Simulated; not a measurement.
# AlRu: convergence with smearing width

Input of the first run (smearing width 0.3 eV); the others differ in this setting and in those tied to it:

Contents of input.yaml:

```yaml
crystal:
  lattice:
    - [2.85071093, 0.0, 0.0]
    - [0.0, 2.85071093, 0.0]
    - [0.0, 0.0, 3.86602858]
  atoms:
    - { symbol: Al, position: [0.5, 0.5, 0.5] }
    - { symbol: Ru, position: [0.0, 0.0, 0.0] }
hamiltonian:
  xc: pbe
  pseudopotentials: { kind: paw }
kpoints:
  mp_grid: { grid: [8, 8, 6] }
scf:
  occupations: { method: gaussian, width: 0.3 }
output:
  forces: true
  stress: true
  eigenvalues: true
```

Potentials or basis: built-in PAW.

The run is started by

```console
$ dft run input.yaml --threads 2 --pin off --max-ram 5632MiB --backend cpu --events-out ev --progress --plain --runs-dir out
```

The cell was built by a generator and needn't be a form met in nature.

Hardware: 2 threads of Arm Neoverse V2, with other jobs on the host.

**Question.** The values tried are 0.3 eV, 0.2 eV, 0.15 eV, 0.1 eV, 0.05 eV, 0.025 eV, 0.01 eV, 0.005 eV, loosest first. From which on does the energy stay within 1 meV/atom of the tightest run that finished?

**Answer.** From 0.1 eV on.

```csv
smearing width,"energy less the tightest run, at zero smearing (meV/atom)",pressure (GPa),SCF cycles,CPU time (s),peak memory (GiB)
0.3 eV,-1.90,-16.74,6,1.1,0.28
0.2 eV,-1.14,-16.96,6,1.6,0.28
0.15 eV,-1.02,-17.04,6,1.1,0.28
0.1 eV,-0.67,-17.09,6,1.1,0.28
0.05 eV,-0.08,-17.11,6,1.1,0.28
0.025 eV,0.01,-17.12,6,1.1,0.28
0.01 eV,0.01,-17.12,6,1.1,0.28
0.005 eV,0.00,-17.11,7,1.2,0.28
```

Against the tightest run, the pressure stays within 0.1 GPa from 0.15 eV on. Narrower smearing needs a denser k mesh, so at a fixed mesh the narrowest width isn't the most accurate. The tightest run that finished is the yardstick and may itself not be fully converged.

Caveat, for the tightest run too: so large a pressure means that the cell lies far from this level's equilibrium, or that cutoff or potentials fall short.
